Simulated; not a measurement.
Computed with an electronic-structure code, DFT PBE, scalar-relativistic, plane waves, PAW. All cells share a 420 eV cutoff and Γ-centred k meshes spaced at most about 0.3 Å⁻¹ (about 0.25 or finer for metals, 2π included). No spin polarisation.

All energies are static (0 K, no zero-point motion).

Two relaxed structures of In7S:

A.

Space group P4/mmm (No. 123). a = 7.166 Å, b = 7.166 Å, c = 4.515 Å, α = 90.00°, β = 90.00°, γ = 90.00°
```json
{"atom": "In", "site": "2e", "symmetry": "mmm.", "x": "0.0000", "y": "0.5000", "z": "0.5000"}
{"atom": "In", "site": "4j", "symmetry": "m.2m", "x": "0.7356", "y": "0.7356", "z": "0.0000"}
{"atom": "In", "site": "1d", "symmetry": "4/mmm", "x": "0.5000", "y": "0.5000", "z": "0.5000"}
{"atom": "S", "site": "1a", "symmetry": "4/mmm", "x": "0.0000", "y": "0.0000", "z": "0.0000"}
```

B.

Space group P-3m1 (No. 164). a = 3.689 Å, b = 3.689 Å, c = 38.316 Å, α = 90.00°, β = 90.00°, γ = 120.00°
```
atom  site  symmetry       x       y       z
  In    2c       3m.  0.0000  0.0000  0.9631
  In    2d       3m.  0.6667  0.3333  0.8519
  In    2c       3m.  0.0000  0.0000  0.7853
  In    2d       3m.  0.3333  0.6667  0.7214
  In    2d       3m.  0.6667  0.3333  0.6582
  In    2c       3m.  0.0000  0.0000  0.5950
  In    2d       3m.  0.6667  0.3333  0.4682
   S    2d       3m.  0.3333  0.6667  0.9275
```

**Question.** Which is lower in energy, and by how much?

**Answer.** B is lower, by 81 meV/atom. A has space group P4/mmm (No. 123), 29.0 Å³/atom and no gap on its mesh; B has space group P-3m1 (No. 164), 28.2 Å³/atom and no gap. Counting In atoms around S (those within 1.25 times the shortest such distance or 1.15 times the sum of covalent radii, 1.27 where that leaves under three), A has S 4 and B has S 3. Both come from invented guesses.

Cells relaxed within their symmetry can be saddle points.
